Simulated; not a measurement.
Computed with DFT PBE, scalar-relativistic, plane waves, PAW. Cutoff 420 eV, Γ-centred meshes of about 0.25 Å⁻¹ or finer for metals and 0.3 Å⁻¹ for insulators (2π included), Gaussian smearing. No spin polarisation. Cell and atoms relax within the symmetry of the start, first on a coarse mesh.

One candidate of a structure search for Hf2S was a cell proposed by chemical analogy (P-3m1), with a guessed size:

```
CELL_PARAMETERS angstrom
3.38000 0.00000 0.00000
-1.69000 2.92717 0.00000
0.00000 0.00000 5.95000
ATOMIC_POSITIONS crystal
Hf 0.66667 0.33333 0.70000
Hf 0.33333 0.66667 0.30000
S 0.00000 0.00000 0.00000
```

Question: Where does the relaxation end?

Answer: It goes from P-3m1 at 19.6 Å³/atom to P-3m1 at 19.5 Å³/atom, and is of the anti-cadmium iodide type. Conventional cell: a = 3.446 Å, c = 5.683 Å. Hf is surrounded by 3 S at 2.59 Å, 3 Hf at 3.09 Å and 6 Hf at 3.45 Å; S has 6 Hf at 2.59 Å.

```yaml
crystal:
  lattice:
    - [3.44642, 0.00000, 0.00000]
    - [-1.72321, 2.98469, 0.00000]
    - [0.00000, 0.00000, 5.68283]
  atoms:
    - { symbol: Hf, position: [0.66667, 0.33333, 0.70821] }
    - { symbol: Hf, position: [0.33333, 0.66667, 0.29179] }
    - { symbol: S, position: [0.00000, 0.00000, 0.00000] }
```

Question: How far does this end lie above the lowest Hf2S cell of the search, and what is that cell?

Answer: It lies 28 meV/atom above the lowest cell, which is no proven ground state. Space group P6_3/mmc (No. 194), hexagonal, a = 3.388 Å, c = 11.805 Å. Hf is surrounded by 3 S at 2.63 Å, 3 Hf at 3.08 Å and 7 Hf at 3.39–3.53 Å; S is surrounded by 6 Hf at 2.63 Å. Counting S atoms around Hf (those within 1.25 times the shortest such distance or 1.15 times the sum of covalent radii, 1.27 where that leaves under three), the guess's end and the lowest cell both have Hf 3. The lowest cell has 19.6 Å³/atom and no gap on its mesh; the guess's end has none either.

For metals, differences of a few meV/atom aren't resolved. Spin–orbit coupling, which can matter for Hf, is left out. The guess's end is held by its symmetry and can be a saddle point. Some types were kept out of the candidates beforehand, so the set may lack a known form.

The relaxation keeps the guessed layer pattern but widens it in the plane and shortens it along c, at nearly constant volume. Sulfur can take up only part of the hafnium valence electrons; the rest stay in Hf 5d states and bind metal to metal. The Hf–Hf contacts of 3.09 Å run across the sulfur-free gap between layers, so this gap is held by metallic bonding, unlike the van der Waals gap of cadmium iodide itself. The absence of a band gap fits this picture.

The lowest cell agrees in space group and axes with the known form of Hf2S, a stacking variant in which sulfur sits in a trigonal prism of hafnium rather than an octahedron. Its advantage of 28 meV/atom doesn't come from shorter Hf–S bonds, which are in fact longer at 2.63 Å against 2.59 Å. More probably the prismatic arrangement favours the delocalised Hf–Hf bonding, though total energies alone can't separate this from the effect of the changed layer stacking.

Run times: 3 of the runs behind this (PBE cell relaxation; inputs of 3 to 6 atoms) took 18 s to 2.9 min of wall time each, on one thread of Arm Neoverse V1. Launch command: `dft run input.yaml --threads 1 --pin off --max-ram 2560MiB --backend cpu --events-out ev --progress --plain --runs-dir out`. The hosts were shared, so the times are rough. The program was a development build.
